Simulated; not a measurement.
5 guesses for LuH3 and where they end

Theory: DFT PBE, scalar-relativistic, plane waves, PAW. All cells share a 420 eV cutoff and Γ-centred k meshes spaced about 0.3 Å⁻¹ or finer (0.25 for metals, 2π included). No spin polarisation in the final relaxations.

Each guess was relaxed in cell and atoms at zero pressure, within the symmetry of its start. Temperature and zero-point effects are left out. Coordination counts H atoms around Lu (those within 1.25 times the shortest such distance or 1.15 times the sum of covalent radii, 1.27 where that leaves under three; a plus sign parts nearer from farther groups).

```csv
guess,made from,start group,V start (Å³/atom),end group,V end (Å³/atom),coordination at the end,gap on mesh (eV),E over the lowest end (meV/atom)
1,random cell,Pc,12.7,Fmm2,8.0,Lu 11,0.11,89
2,a cell proposed by chemical analogy,Pm-3n,10.0,?,?,?,?,?
3,a cell proposed by chemical analogy,Fm-3m,10.0,Fm-3m (BiF3 (D0_3)),7.8,Lu 8+6,0,92
4,EuP3 type,C2/m,10.8,Cmcm,8.6,Lu 9,0,69
5,a cell proposed by chemical analogy,P6_3/mmc,10.0,P6_3/mmc (anti-Na3As),8.7,Lu 11,0,0
```

Guess 2 as it starts:

```
Lu H
1.0
     4.30743    0.00000    0.00000
     0.00000    4.30743    0.00000
     0.00000    0.00000    4.30743
Lu H
2 6
Cartesian
  2.1537 2.1537 2.1537
  0.0000 0.0000 0.0000
  0.0000 2.1537 3.2306
  0.0000 2.1537 1.0769
  1.0769 0.0000 2.1537
  3.2306 0.0000 2.1537
  2.1537 1.0769 0.0000
  2.1537 3.2306 0.0000
```

Task: Fill in the missing row: what does this guess relax into, and where does it rank?

Result: It ends in the A15 type, space group Pm-3n (No. 223), with a = 4.009 Å, 8.1 Å³/atom and a gap of 0.47 eV. It lies 64 meV/atom over the lowest end, above guess 5 and within the noise of guess 4. Counting H atoms around Lu, this end has Lu 12 and the lowest (guess 5) has Lu 11.

```yaml
crystal:
  lattice:
    - [4.00879, 0.00000, 0.00000]
    - [0.00000, 4.00879, 0.00000]
    - [0.00000, 0.00000, 4.00879]
  atoms:
    - { symbol: Lu, position: [0.50000, 0.50000, 0.50000] }
    - { symbol: Lu, position: [0.00000, 0.00000, 0.00000] }
    - { symbol: H, position: [0.00000, 0.50000, 0.75000] }
    - { symbol: H, position: [0.00000, 0.50000, 0.25000] }
    - { symbol: H, position: [0.25000, 0.00000, 0.50000] }
    - { symbol: H, position: [0.75000, 0.00000, 0.50000] }
    - { symbol: H, position: [0.50000, 0.25000, 0.00000] }
    - { symbol: H, position: [0.50000, 0.75000, 0.00000] }
```

The zero of energy is the elements' standard structures at the same level (H₂ as a molecule); no fitted shifts are applied.

Task: Is the lowest end bound against the elements?

Result: Yes: its formation energy is −0.57 eV/atom. A negative formation energy is needed for stability but isn't enough: competing phases decide.

For metals, differences of a few meV/atom aren't resolved. Kohn–Sham gaps at this level usually fall short of measured ones. The zero gap of Cmcm, Fm-3m may come from the functional, which often closes small gaps. With hydrogen, zero-point motion can shift formation energies by some tens of meV/atom. With atoms moved at random, Cmcm (by 11 meV/atom) fell into a lower structure; P6_3/mmc and Pm-3n came back. Without a clear test, and held by symmetry: Fmm2 and Fm-3m. A lower structure may well exist outside this small set. Some types were kept out of the candidates beforehand, so the set may lack a known form.

Timing: 10 of the runs behind this (inputs of 4 to 8 atoms; 1 unconverged or failed) lasted 2.1 to 72 s of wall time each (median 17 s), on one thread of AMD EPYC 9R45 (Zen 5). Launch command: `dft run input.yaml --threads 1 --pin off --max-ram 2560MiB --backend cpu --events-out ev --progress --plain --runs-dir out`. The hosts were shared, so the times are rough. The program was a development build.
